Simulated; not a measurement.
Level of theory: DFT PBE, scalar-relativistic, plane waves, PAW. Several structures of ZnSnN2 were relaxed, and the powder pattern of one of them was computed from 10° to 70° in 2θ (λ = 1.5406 Å; lines under 1 % are left out).

Cu Kα1 powder pattern (kinematic, no thermal factors).
2θ (°) (relative intensity): 20.26 (8), 27.47 (8), 34.37 (100), 39.24 (61), 41.19 (26), 44.55 (4), 50.22 (3), 56.70 (19), 58.19 (36), 60.84 (2), 64.13 (1), 68.01 (28)

Task: Which structure gives it?
A.

```cif
data_structure
_symmetry_space_group_name_H-M 'P3m1'
_symmetry_Int_Tables_number 156
_cell_length_a 3.2699
_cell_length_b 3.2699
_cell_length_c 5.4424
_cell_angle_alpha 90.000
_cell_angle_beta 90.000
_cell_angle_gamma 120.000
_cell_volume 50.39
loop_
_atom_site_label
_atom_site_type_symbol
_atom_site_symmetry_multiplicity
_atom_site_Wyckoff_symbol
_atom_site_fract_x
_atom_site_fract_y
_atom_site_fract_z
_atom_site_occupancy
Zn1 Zn 1 a 0.00000 0.00000 0.41567 1
Sn1 Sn 1 b 0.33333 0.66667 0.95895 1
N1 N 1 c 0.66667 0.33333 0.21771 1
N2 N 1 a 0.00000 0.00000 0.77367 1
```

B.

```cif
data_structure
_symmetry_space_group_name_H-M 'Cm'
_symmetry_Int_Tables_number 8
_cell_length_a 5.9609
_cell_length_b 3.1732
_cell_length_c 5.4444
_cell_angle_alpha 90.000
_cell_angle_beta 93.063
_cell_angle_gamma 90.000
_cell_volume 102.83
loop_
_atom_site_label
_atom_site_type_symbol
_atom_site_symmetry_multiplicity
_atom_site_Wyckoff_symbol
_atom_site_fract_x
_atom_site_fract_y
_atom_site_fract_z
_atom_site_occupancy
Zn1 Zn 2 a 0.12448 0.00000 0.44478 1
Sn1 Sn 2 a 0.32405 0.50000 0.98636 1
N1 N 2 a 0.13299 0.00000 0.80694 1
N2 N 2 a 0.41973 0.00000 0.26193 1
```

C.

```cif
data_structure
_symmetry_space_group_name_H-M 'P-4m2'
_symmetry_Int_Tables_number 115
_cell_length_a 3.4136
_cell_length_b 3.4136
_cell_length_c 4.7634
_cell_angle_alpha 90.000
_cell_angle_beta 90.000
_cell_angle_gamma 90.000
_cell_volume 55.51
loop_
_atom_site_label
_atom_site_type_symbol
_atom_site_symmetry_multiplicity
_atom_site_Wyckoff_symbol
_atom_site_fract_x
_atom_site_fract_y
_atom_site_fract_z
_atom_site_occupancy
Zn1 Zn 1 a 0.00000 0.00000 0.00000 1
Sn1 Sn 1 c 0.50000 0.50000 0.50000 1
N1 N 2 g 0.00000 0.50000 0.24424 1
```

D.

```cif
data_structure
_symmetry_space_group_name_H-M 'P4/mmm'
_symmetry_Int_Tables_number 123
_cell_length_a 3.2444
_cell_length_b 3.2444
_cell_length_c 4.3801
_cell_angle_alpha 90.000
_cell_angle_beta 90.000
_cell_angle_gamma 90.000
_cell_volume 46.11
loop_
_atom_site_label
_atom_site_type_symbol
_atom_site_symmetry_multiplicity
_atom_site_Wyckoff_symbol
_atom_site_fract_x
_atom_site_fract_y
_atom_site_fract_z
_atom_site_occupancy
Zn1 Zn 1 a 0.00000 0.00000 0.00000 1
Sn1 Sn 1 d 0.50000 0.50000 0.50000 1
N1 N 1 c 0.50000 0.50000 0.00000 1
N2 N 1 b 0.00000 0.00000 0.50000 1
```

Result: D. Its strongest line, at 2θ = 34.37°, has d = λ/(2 sin θ) = 2.607 Å and is the (1 0 1) reflection of the conventional P4/mmm cell with a = 3.244 Å, c = 4.380 Å. The others have their strongest lines at 35.7° (A); 36.4° (B); 32.2° (C).

The cells needn't be stable.
